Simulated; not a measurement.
**Charge transition levels of C started on a Sn site in rocksalt SnTe**

Supercell of 64 atoms (a = 12.569 Å, b = 12.569 Å, c = 12.569 Å, α = 90.00°, β = 90.00°, γ = 90.00°), the single k point (¼, ¼, ¼) without its symmetry partners, the program with PAW and plane waves, without spin–orbit coupling. Each charge state was relaxed with PBEsol; where several starts ran, each row takes the lowest. The valence top and gap of the host come from the perfect supercell at Γ, which can miss a band edge that doesn't fold there. Energies hold the monopole and alignment terms (assumed dielectric constant 400) and put the Fermi level at the host's valence top.

PBEsol (host gap 0.17 eV):

```csv
charge,energy less that of q = +2 (eV),moment (μB),nearest atoms to the placed atom or the middle of the vacant sites (Å)
+2,0.000,0.0,"Te 2.10, Te 2.10, Te 2.10, Sn 3.41, Sn 3.42, Sn 3.59"
0,-0.173,0 (no spin),"Te 2.25, Te 2.25, Te 2.28"
```

**Question.** Where do the PBEsol transition levels lie? A level (q/q′) is [E(q′) − E(q)]/(q − q′).

**Answer.** Among the charges computed, from the valence top: (+2/0) at -0.09 eV, below the gap, across charges that are missing here (it is a level only if those are never the lowest).

A level within a few tenths of an eV of an edge may be shallow, or near the edge only because that functional's gap is too small. A cell of this size at one k point can't place a shallow carrier.

Spin–orbit coupling would shift the host's band edges by tenths of an eV or more.

A level outside the gap means that one of its two charge states isn't stable for a Fermi level in the gap, in this cell.

Carbon and tin share a group, so carbon on the tin site needs no compensating carrier, and the neutral state is the natural reference. The computed order agrees with this, since neutral lies below +2 with the Fermi level at the valence top. The margin is too small, however, to settle whether carbon can act as a double donor in p-type SnTe.

The structural response is clearer. The three listed C–Te contacts shorten from 2.25–2.28 Å to 2.10 Å when two electrons are removed, going from stretched contacts to ordinary covalent bonds. This suggests that the electrons leave a carbon-centred lone-pair state with C–Te antibonding character, taking carbon formally from divalent towards tetravalent. Both sets of contacts are far shorter than the host's Sn–Te bonds, as expected for a small atom that cannot fill the tin site and binds to a few tellurium neighbours instead. The energies compare charge states only, so they don't show whether carbon would favour this site over a tellurium or interstitial one.

Cost: 7 timed runs behind this (inputs of 2 to 64 atoms) took 2 to 31 s of wall time each (median 7.1 s), on 2 to 8 threads of AMD EPYC 7R13 or Arm Neoverse V2 (where recorded), plus one NVIDIA GB200 or GB300 or H100 GPU for 6 of the runs. Among them: PBEsol single point (5 runs, 2 to 64 atoms), 2 to 24 s each on 2 to 8 threads, plus one NVIDIA GB300 or H100 GPU for 4 of the runs; PBEsol relaxation (64 atoms), 14 s on one NVIDIA GB200 GPU, with 8 threads. Launch command of the longest: `dft run in.yaml --threads 8 --pin off --max-ram 118750MiB --runs-dir r --events-out ev --progress --plain --backend cuda --devices 0, --max-vram 170GiB`. This isn't a like-for-like benchmark. Some machines were shared, and the program was a development build.
